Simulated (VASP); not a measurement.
# PbS: transport in the constant relaxation-time approximation

PbS, Fm-3m (no. 225), 2 atoms in the cell. PBE, Boltzmann transport, constant relaxation time; PAW potentials Pb_d, S (PBE set).

Dense mesh (KPOINTS_ELPH): 34 × 34 × 34.

## Input

INCAR:
```
SYSTEM = PbS
PREC = Accurate
ENCUT = 420
EDIFF = 1E-8
LREAL = .FALSE.
LASPH = .TRUE.
LWAVE = .FALSE.
LCHARG = .FALSE.
ALGO = Normal
NELM = 100
ISMEAR = 0
SIGMA = 0.01
EFERMI = MIDGAP
GGA = PE
ELPH_MODE = TRANSPORT
ELPH_SCATTERING_APPROX = CRTA
TRANSPORT_RELAXATION_TIME = 1E-14
ELPH_ISMEAR = -24
ELPH_SELFEN_TEMPS = 300 500 700 900
ELPH_SELFEN_CARRIER_DEN = -1e20 -1e19 -1e18 -1e17 1e17 1e18 1e19 1e20
TRANSPORT_NEDOS = 5001
ELPH_FERMI_NEDOS = 5001
KPAR = 4
ELPH_NBANDS = 26
```

KPOINTS:
```
Automatic mesh
0
Gamma
  11 11 11
  0 0 0
```

KPOINTS_ELPH:
```
Automatic mesh
0
Gamma
  34 34 34
  0 0 0
```

POSCAR:
```
PbS
1.0
    0.0000000000      2.9657500000      2.9657500000
    2.9657500000      0.0000000000      2.9657500000
    2.9657500000      2.9657500000      0.0000000000
Pb S
1 1
Direct
    0.0000000000      0.0000000000      0.0000000000
    0.5000000000      0.5000000000      0.5000000000
```

Commands:
```
cat potpaw_PBE.64/Pb_d/POTCAR potpaw_PBE.64/S/POTCAR > POTCAR
mpirun -np 4 vasp_std > vasp.out
```

## Result

- Electron mobility at 300 K (cm^2/(V s)): 137
- Hole mobility at 300 K (cm^2/(V s)): 161
- Electrons less holes for that mobility (10^18 cm^-3): 0.10
- Holes less electrons for that mobility (10^18 cm^-3): 0.10
- Seebeck coefficient under electron doping at 300 K (uV/K): -558
- Seebeck coefficient under hole doping at 300 K (uV/K): 543

Transport by carrier density, chemical potential or approximation:

| approximation | T (K) | electrons less holes (cm^-3) | conductivity (S/m) | mobility (cm^2/(V s)) | Seebeck (uV/K) |
|---|---|---|---|---|---|
| CRTA | 300 | -1.00e+20 | 1.45e+05 | 90.4 | 64.6 |
| CRTA | 300 | -1.00e+19 | 2.28e+04 | 142 | 167.2 |
| CRTA | 300 | -1.00e+18 | 2.55e+03 | 159 | 347.9 |
| CRTA | 300 | -1.00e+17 | 258 | 161 | 542.8 |
| CRTA | 300 | 1.00e+17 | 220 | 137 | -558.1 |
| CRTA | 300 | 1.00e+18 | 2.18e+03 | 136 | -362.8 |
| CRTA | 300 | 1.00e+19 | 1.97e+04 | 123 | -179.8 |
| CRTA | 300 | 1.00e+20 | 1.37e+05 | 85.6 | -67.0 |

Limits: Conductivity, mobility and heat conductivity scale with the typed relaxation time, here the same at all temperatures, so the change of scattering with temperature is missing; runs without spin-orbit coupling miss its shifts and splittings of the bands, which are large with heavy elements; mobilities and Seebeck coefficients hold at a net 1e+17 electrons or 1e+17 holes per cm3, the lowest densities typed.

VASP 6.6.1 took 223 s on 4 cores (Intel Xeon Platinum 8488C (Sapphire Rapids)), a shared host.
